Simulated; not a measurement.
# A free layer of GdP

An exercise on one series of results from a longer session: the logs are not shown, and one member is left open.

Computed with an electronic-structure code (DFT PBE+U+D3(BJ), scalar-relativistic, plane waves, PAW, unless a step's input says otherwise).

### Starting point

It takes space group P4mm (No. 99, tetragonal). Conventional cell: a = 3.967 Å, b = 3.967 Å, c = 28.000 Å, α = 90.00°, β = 90.00°, γ = 90.00°. Gd (site symmetry 4mm) is surrounded by 4 P at 2.81 Å. Around P (site symmetry 4mm) lie 4 Gd at 2.81 Å.

Coordinates:

```
CELL_PARAMETERS angstrom
3.96720 0.00000 0.00000
0.00000 3.96720 0.00000
0.00000 0.00000 28.00000
ATOMIC_POSITIONS crystal
Gd 0.00000 0.00000 0.50357
P 0.50000 0.50000 0.49643
```

Set-up of the first run:

Along c the cell is not periodic, so the sheet has no images above or below.

Input file input.yaml:

```yaml
crystal:
  lattice:
    - [3.9672, 0.0, 0.0]
    - [0.0, 3.9672, 0.0]
    - [0.0, 0.0, 28.0]
  atoms:
    - { symbol: Gd, position: [0.0, 0.0, 0.5035714286], spin: 7.0 }
    - { symbol: P, position: [0.5, 0.5, 0.4964285714] }
  periodic: [true, true, false]
basis:
  ecutwfc: 420
kpoints:
  mp_grid: { grid: [4, 4, 1] }
hamiltonian:
  xc: pbe
  dispersion: d3bj
  hubbard: { sites: [{ species: Gd, l: f, u_eff: 6.0 }] }
scf:
  occupations: { method: gaussian, width: 0.1 }
output:
  forces: true
  stress: true
  eigenvalues: true
  hubbard: { sites: [{ species: Gd, l: f }] }
  populations: true
magnetization:
  spin_polarized: true
```

Run with:

```sh
$ dft run input.yaml --threads 4 --pin off --max-ram 10240MiB --backend cpu --events-out ev --progress --plain --runs-dir out
```

Among the steps run: A first look at the start; The relaxation; Strain along x, y held: +2 %; Strain along x, y held: -2 %; +5 % Strain along x, y held.

One table of the session follows, with a row left open; its other results are not shown here.

It belongs to the step «Response to strain along x, y held». 

| strain (%) | energy (meV/cell) |
| --- | --- |
| -2 | 14.4 |
| 0 | 0.0 |
| +2 | ? |
| +5 | 81.0 |

Estimate the missing values for strain (%) = +2.

Worked estimate for «energy (meV/cell)». A straight line through the neighbours (0, 0.0) and (5, 81.0) gives 0.0 + (81.0 − 0.0) × (2 − 0) / (5 − 0) = 32.4; a parabola fitted to 3 rows on both sides gives 12.3.

The run gave: energy (meV/cell): 13.8. In «energy (meV/cell)» the line misses by +18.6 and the parabola by -1.5.

To keep in mind: Atoms relax at each strain within the cell's symmetry; the sheet stays flat, and buckling was not tested. Other magnetic orders or occupations could lie lower; they were not searched in full. Warnings in the runs' records: filled band counts differ across k points, xc potential rough in thin density, stress scf threshold loose, structure snapped to symmetry.

Wall time of the runs with 2 atoms in the input, where recorded: PBE+U+D3(BJ) single point, 2 s; PBE+U+D3(BJ) relaxation (3 runs), 6.9 to 8.8 s each; PBE+U+D3(BJ) cell relaxation, 25 s. They ran on 4 threads of AMD EPYC 9R45 (Zen 5). This isn't a like-for-like benchmark. The hosts were shared with other jobs. The program was a development build.
